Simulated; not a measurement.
# Formation energy of zircon-structured ThSiO4

Computed with an electronic-structure code (plane waves, PAW, 420 eV cutoff): PBE, scalar-relativistic, no spin polarisation, 4×4×4 k-mesh, Gaussian smearing of 0.05 eV; PAW files: the program's generated set soft_2.

The start was a prototype's sites filled with these elements; the Crystallography Open Database holds the compound in this structure.

The structure is tetragonal, space group I4_1/amd (No. 141). The conventional cell has a = 7.197 Å, b = 7.197 Å, c = 6.352 Å, α = 90.00°, β = 90.00°, γ = 90.00°. Around Si (site symmetry -4m2) lie 4 O at 1.65 Å. Th (site symmetry -4m2) is surrounded by 8 O at 2.39 to 2.47 Å. Around O (site symmetry m) lie 1 Si at 1.65 Å. (Neighbours are counted to 15 % beyond the shortest distance.)

The elements were computed in their standard states (gases as isolated molecules) with the same datasets, cutoff and functional (metals past bismuth relaxed, though not below 94.5 % of their measured volumes, the rest of the way estimated from pressure and bulk modulus). Absolute energies hang on the potentials; compare differences alone.

Energy of the relaxed cell (12 atoms, smearing extrapolated to zero): -32298.818 eV. Elements, in eV/atom: Si -635.810, Th -13233.677, O -564.968.

Q: What is the formation energy?

A: [-32298.818 − (2 × -635.810 + 2 × -13233.677 + 8 × -564.968)] / 12 = -3.34 eV/atom, or -322 kJ per mole of atoms.

The value is for 0 K, without zero-point energy and without any correction for the binding of gas molecules. Uncorrected semilocal values for oxides, chalcogenides and halides often miss by tenths of an eV an atom. A negative value shows stability against the elements alone, not against other compounds or structures.

No spin–orbit coupling, a notable omission for heavy elements.

Wall times with 12 atoms in the input, where recorded: PBE single point, 3.8 s; PBE fixed-volume relaxation (7 runs), 4 to 4.7 s each. They ran on 8 threads (processor not recorded). The times give a sense of scale, and aren't a controlled comparison. The program was a development build.
